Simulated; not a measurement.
input.yaml

```yaml
crystal:
  lattice:
    - [3.484153664, 0.0, 0.0]
    - [-1.742076832, 3.0173655837, 0.0]
    - [0.0, 0.0, 5.5867162136]
  atoms:
    - { symbol: Gd, position: [0.3333333333, 0.6666666667, 0.25], spin: 7.214 }
    - { symbol: Gd, position: [0.6666666667, 0.3333333333, 0.75], spin: 7.214 }
hamiltonian:
  xc: lda
  pseudopotentials:
    kind: paw
    paw:
      Gd: "pseudopotentials/Gd.paw"
basis:
  ecutwfc: 420
  fft_grid_basis: typed
kpoints:
  mp_grid: { grid: [3, 3, 2], shift: [0, 0, 0] }
magnetization:
  spin_polarized: true
scf:
  occupations: { method: fermi_dirac, width: 0.05 }
  lower_state_search: "off"
output:
  stress: true
```

Output

```
Warning: the record states the generating functional pbe (its physics header spells it `PBE`), which answers neither for hamiltonian.xc's functional nor for the lda family's — results may be inconsistent (PPs are generated against a specific XC)
Engine: dft, aarch64-unknown-linux-gnu
Pseudopotentials: kind: paw
Pseudopotential: Gd, paw, valence charge 18, recommended cutoff 420 eV (normal) 
Functional definition: SPW92
  exchange = slater_x
  correlation = pw_c
Crystal: 2 atoms, lattice volume = 58.733 Å³
Basis set: ecut = 420 eV, 1117 PW (Γ)
Bands: 31, of which v1, the nominal top of the filled ones, is band 18 counted from 1 (17 counted from 0)
Symmetry: 24 space group operations
Space group: P63/mmc (ITA 194), of the structure as read, at distance tolerance 3.9e-5 Å
Magnetic group: BNS 194.263 (UNI 1493), of the structure as read, at distance tolerance 3.9e-5 Å
k-points: 6 of 18
Non-local potential: Gd, projectors of the file, l = 0: 3, l = 1: 2, l = 2: 2, l = 3: 3
PAW form: soft (Blöchl's): semilocal exchange-correlation on the pseudo side does not see the compensation charge
PAW frozen core: Gd, regenerated for the run's functional, and the local potential with it (the file was generated under x = pbe(κ = 0.804, μ = 0.2195149727645171), c = pbe(β = 0.06672455060314922))
PAW one-centre angular grid: Gd, 590 points (default); XC on 64 Gauss nodes
Initial density: superposition of atomic densities (chi_scale 0.1, normalization cell)
Starting moments: Σ|m| = 14.428 μB on 2 of 2 sites
Initial wavefunctions: pseudopotential atomic-orbital guess
Functional: x = slater, c = lda
SCF iter   1: F=—  HF=-18249.409595 eV  |F-HF|=—  |Δ(HF+E_count)|=         —  Δρ=3.02e-1 (↑2.36e-1 ↓3.02e-1)  dr2=2.59e0  dr2_m=3.88e1  M=15.808 μB ∫|m|=15.808 μB  β_m=1.00  ethr=3.10e-3  ⟨swp⟩=5.8  Hψ=1363  notcnv=0
spin=Collinear: Kerker preconditioning applied to the charge; magnetization (m = ρ↑ − ρ↓) channel mixes plain (no charge-response kernel on spin).
SCF iter   2: F=—  HF=-18243.183677 eV  |F-HF|=—  |Δ(HF+E_count)|=    6.23e0  Δρ=1.11e-2 (↑1.11e-2 ↓8.64e-3)  dr2=1.67e-2  dr2_m=4.90e-2  M=14.955 μB ∫|m|=14.955 μB  β_m=0.30  ethr=3.10e-3  ⟨swp⟩=2.8  Hψ=933  notcnv=0  defer=7
SCF iter   3: F=—  HF=-18248.861619 eV  |F-HF|=—  |Δ(HF+E_count)|=    5.68e0  Δρ=3.23e-2 (↑5.26e-3 ↓3.23e-2)  dr2=6.45e-1  dr2_m=1.34e-1  M=15.374 μB ∫|m|=15.374 μB  β_m=1.00  ethr=4.64e-5  ⟨swp⟩=2.6  Hψ=834  notcnv=0  defer=11
SCF iter   4: F=—  HF=-18250.946772 eV  |F-HF|=—  |Δ(HF+E_count)|=    2.09e0  Δρ=8.85e-3 (↑8.85e-3 ↓7.62e-3)  dr2=1.72e-1  dr2_m=1.19e-3  M=15.177 μB ∫|m|=15.177 μB  β_m=0.30  ethr=4.64e-5  ⟨swp⟩=2.7  Hψ=804  notcnv=0  defer=10
SCF iter   5: F=—  HF=-18252.403032 eV  |F-HF|=—  |Δ(HF+E_count)|=    1.46e0  Δρ=6.32e-3 (↑3.19e-3 ↓6.32e-3)  dr2=1.85e-2  dr2_m=6.64e-3  M=15.024 μB ∫|m|=15.024 μB  β_m=0.30  ethr=4.64e-5  ⟨swp⟩=2.7  Hψ=856  notcnv=0  defer=8
SCF iter   6: F=—  HF=-18253.102756 eV  |F-HF|=—  |Δ(HF+E_count)|=   7.00e-1  Δρ=4.46e-3 (↑3.44e-3 ↓4.46e-3)  dr2=1.36e-2  dr2_m=3.94e-3  M=15.014 μB ∫|m|=15.014 μB  β_m=0.30  ethr=4.64e-5  ⟨swp⟩=2.5  Hψ=713  notcnv=0  defer=8
SCF iter   7: F=—  HF=-18253.438244 eV  |F-HF|=—  |Δ(HF+E_count)|=   3.35e-1  Δρ=2.48e-3 (↑2.48e-3 ↓2.27e-3)  dr2=2.82e-3  dr2_m=2.26e-3  M=15.014 μB ∫|m|=15.014 μB  β_m=0.30  ethr=3.77e-5  ⟨swp⟩=2.1  Hψ=607  notcnv=0  defer=8
SCF iter   8: F=—  HF=-18253.608586 eV  |F-HF|=—  |Δ(HF+E_count)|=   1.70e-1  Δρ=2.03e-3 (↑2.03e-3 ↓1.66e-3)  dr2=2.22e-4  dr2_m=1.78e-3  M=15.028 μB ∫|m|=15.028 μB  β_m=1.00  ethr=7.83e-6  ⟨swp⟩=2.0  Hψ=713  notcnv=0  defer=8
SCF iter   9: F=—  HF=-18253.691826 eV  |F-HF|=—  |Δ(HF+E_count)|=   8.32e-2  Δρ=1.19e-3 (↑4.45e-4 ↓1.19e-3)  dr2=4.54e-4  dr2_m=3.20e-4  M=15.022 μB ∫|m|=15.022 μB  β_m=1.00  ethr=6.16e-7  ⟨swp⟩=2.0  Hψ=672  notcnv=0  defer=8
SCF iter  10: F=—  HF=-18253.733736 eV  |F-HF|=—  |Δ(HF+E_count)|=   4.19e-2  Δρ=9.51e-4 (↑1.99e-4 ↓9.51e-4)  dr2=5.52e-4  dr2_m=8.94e-5  M=15.028 μB ∫|m|=15.028 μB  β_m=1.00  ethr=6.16e-7  ⟨swp⟩=2.0  Hψ=600  notcnv=0  defer=8
SCF iter  11: F=—  HF=-18253.755982 eV  |F-HF|=—  |Δ(HF+E_count)|=   2.22e-2  Δρ=4.70e-4 (↑3.32e-4 ↓4.70e-4)  dr2=3.43e-4  dr2_m=3.96e-6  M=15.027 μB ∫|m|=15.027 μB  β_m=1.00  ethr=6.16e-7  ⟨swp⟩=2.0  Hψ=568  notcnv=0  defer=8
SCF iter  12: F=—  HF=-18253.768023 eV  |F-HF|=—  |Δ(HF+E_count)|=   1.20e-2  Δρ=2.02e-4 (↑2.02e-4 ↓8.26e-5)  dr2=3.31e-5  dr2_m=3.43e-6  M=15.024 μB ∫|m|=15.024 μB  β_m=0.30  ethr=6.16e-7  ⟨swp⟩=2.0  Hψ=659  notcnv=0  defer=8
Mixer restart at iter 12: flushing history
spin-set hold released at iteration 12 (site moments contracting): the magnetisation degrees of freedom join the quasi-Newton model from the next iteration; the mixer history was flushed
SCF iter  13: F=—  HF=-18253.774228 eV  |F-HF|=—  |Δ(HF+E_count)|=   6.20e-3  Δρ=1.89e-4 (↑1.57e-4 ↓1.89e-4)  dr2=5.11e-5  dr2_m=2.66e-6  M=15.025 μB ∫|m|=15.025 μB  β_m=0.65  ethr=9.21e-8  ⟨swp⟩=2.0  Hψ=589  notcnv=0  defer=8
SCF iter  14: F=—  HF=-18253.780536 eV  |F-HF|=—  |Δ(HF+E_count)|=   6.31e-3  Δρ=1.91e-4 (↑5.31e-5 ↓1.91e-4)  dr2=3.27e-5  dr2_m=3.15e-6  M=15.028 μB ∫|m|=15.028 μB  β_m=0.82  ethr=9.21e-8  ⟨swp⟩=2.8  Hψ=733  notcnv=0  defer=8
SCF iter  15: F=—  HF=-18253.780524 eV  |F-HF|=—  |Δ(HF+E_count)|=   1.20e-5  Δρ=4.71e-5 (↑2.78e-5 ↓4.71e-5)  dr2=9.99e-7  dr2_m=4.93e-7  M=15.027 μB ∫|m|=15.027 μB  β_m=0.85  ethr=9.09e-8  ⟨swp⟩=2.0  Hψ=546  notcnv=0  defer=8
SCF iter  16: F=—  HF=-18253.780525 eV  |F-HF|=—  |Δ(HF+E_count)|=   1.47e-6  Δρ=3.91e-5 (↑2.83e-5 ↓3.91e-5)  dr2=2.96e-6  dr2_m=2.54e-8  M=15.027 μB ∫|m|=15.027 μB  β_m=0.85  ethr=2.78e-9  ⟨swp⟩=2.2  Hψ=602  notcnv=0  defer=8
SCF iter  17: F=—  HF=-18253.780525 eV  |F-HF|=—  |Δ(HF+E_count)|=   7.54e-7  Δρ=5.45e-5 (↑1.37e-5 ↓5.45e-5)  dr2=1.37e-6  dr2_m=3.57e-7  M=15.026 μB ∫|m|=15.026 μB  β_m=0.92  ethr=2.78e-9  ⟨swp⟩=2.0  Hψ=603  notcnv=0  defer=8
SCF iter  18: F=—  HF=-18253.780525 eV  |F-HF|=—  |Δ(HF+E_count)|=   5.15e-8  Δρ=1.52e-5 (↑4.57e-6 ↓1.52e-5)  dr2=1.25e-7  dr2_m=2.57e-8  M=15.026 μB ∫|m|=15.026 μB  β_m=0.92  ethr=2.78e-9  ⟨swp⟩=1.9  Hψ=492  notcnv=0  defer=8
SCF iter  19: F=-18253.780524 eV  HF=-18253.780524 eV  |F-HF|=9.02e-10  |Δ(HF+E_count)|=   3.46e-8  Δρ=6.84e-7 (↑6.84e-7 ↓6.67e-7)  dr2=9.67e-10  dr2_m=5.60e-11  M=15.026 μB ∫|m|=15.026 μB  ethr=2.78e-10  ⟨swp⟩=4.1  Hψ=959  notcnv=0
SCF 1 converged in 19 iterations: F = -18253.780524 eV  dr2 = 9.67e-10
SCF converged after 19 iterations
Magnetization: 15.0260 μB (25.5130 up, 10.4870 down)
Absolute magnetization: 15.0260 μB (∫|ρ↑−ρ↓|, with the PAW one-centre terms)
Spin contamination: 0.0123 ħ² per cell (⟨S²⟩ above its minimum at these occupations)
Per-site moments (μB) at R_I (Å): [(7.266253008116004, 1.4199405099379734), (7.266253008116002, 1.4199405099379734)]
Free energy (F): -18253.780524 eV
Harris-Foulkes:  -18253.780524 eV  (|F-HF|=9.02e-10)
Internal energy: -18253.756715 eV  (E = F + TS)
E sigma→0 (E₀):  -18253.768620 eV
Entropy (-TS):   -0.023809 eV (-11.905 meV/atom)
Fermi energy:    13.725753 eV
--- Per-component energies (eV) ---
  E_band       = -1.880737
  E_kinetic    = 808.278325
  E_local      = -3993.743530  (includes V_loc(G=0)·N_el)
  E_nonlocal   = 596.400456
  E_hartree    = 1656.414686
  E_xc         = -462.466821
  E_vxc        = -504.853155  (∫ρ·V_xc dr)
  E_paw        = -12493.910164  (= ΣΔE_a)
  E_vpaw       = -220.792158  (= ΣTr[D̂ρ^β])
  E_aug_tail   = 0.000000  (compensation charges beyond the density's cutoff)
  E_ewald      = -4367.287735
  E_core_change = 2.558066  (= ΣΔE_core)
  E_smearing   = -0.023809  (= −TS)
  E_closure    = -0.000000  (closes the sum)
  Σ components = -18253.780524   (vs F -18253.780524, Δ=0.00e0)
--- Stress (GPa, compression-positive) ---
       -4.487974       0.000000       0.000000
        0.000000      -4.487974       0.000000
        0.000000       0.000000       0.405320
  P = ⅓ Tr σ = -2.8569 GPa (-28.569 kbar)
```

Launched by

```sh
dft run input.yaml --threads 2 --pin off --max-ram 5120MiB --backend cpu --events-out ev --progress --plain --runs-dir out
```

On 2 threads of Arm Neoverse V1 (shared host) this took about 1.4 s of wall time and 2.5 s of CPU time, with 0.27 GiB at the peak.

With an open f shell the SCF can settle in more than one state.
